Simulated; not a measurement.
This Mg₇Se structure is the end of a relaxation. The cell was found from a proposed guess, not taken from experiment.

Level of theory: DFT PBE, scalar-relativistic, plane waves, PAW. Cutoff 420 eV, Γ-centred mesh, Gaussian smearing, no spin polarisation.

```cif
data_structure
_symmetry_space_group_name_H-M 'P 1'
_symmetry_Int_Tables_number 1
_cell_length_a 6.1686
_cell_length_b 6.1686
_cell_length_c 6.1686
_cell_angle_alpha 109.471
_cell_angle_beta 109.471
_cell_angle_gamma 109.471
_cell_volume 180.69
loop_
_atom_site_label
_atom_site_type_symbol
_atom_site_fract_x
_atom_site_fract_y
_atom_site_fract_z
_atom_site_occupancy
Mg1 Mg 0.00000 0.50000 0.50000 1
Mg2 Mg 0.50000 0.50000 0.50000 1
Mg3 Mg 0.50000 0.00000 0.50000 1
Mg4 Mg 0.00000 0.50000 0.00000 1
Mg5 Mg 0.50000 0.50000 0.00000 1
Mg6 Mg 0.50000 0.00000 0.00000 1
Mg7 Mg 0.00000 0.00000 0.50000 1
Se1 Se 0.00000 0.00000 0.00000 1
```

Formation energies are uncorrected and refer to the elements' standard structures at the same level.

(1) Find its symmetry and describe it.

(2) How far does it lie from the elements in energy?

(3) Is it a metal?

Answers

(1) Im-3m (No. 229). Conventional cell: a = 7.123 Å. Mg on a site of symmetry 4/mmm has 8 Mg at 3.08 Å, 2 Se at 3.56 Å and 4 Mg at 3.56 Å; Mg on a site of symmetry -3m has 2 Se at 3.08 Å, 6 Mg at 3.08 Å and 6 Mg at 3.56 Å; Se is surrounded by 8 Mg at 3.08 Å and 6 Mg at 3.56 Å.

(2) −0.07 eV/atom.

(3) Yes, bands cross the Fermi level on the 6×6×6 mesh.

The last run used a 6×6×6 mesh for its 8-atom cell and Gaussian smearing of 0.10 eV. The reference form of Se is held partly by dispersion forces, which this level lacks. Symmetry constrained the relaxation, so the result can be a saddle point. Another cell of the same search, in Fm-3m, lies 88 meV/atom lower, so this cell isn't the stable form at this level.

Cost: 3 of the runs behind this (PBE cell relaxation; inputs of 8 atoms) took 9.1 to 11 s of wall time each, on one thread of Intel Xeon 6975P-C (Granite Rapids). Launch command: `dft run input.yaml --threads 1 --pin off --max-ram 2560MiB --backend cpu --events-out ev --progress --plain --runs-dir out`. The hosts were shared with other jobs. The program was a development build.
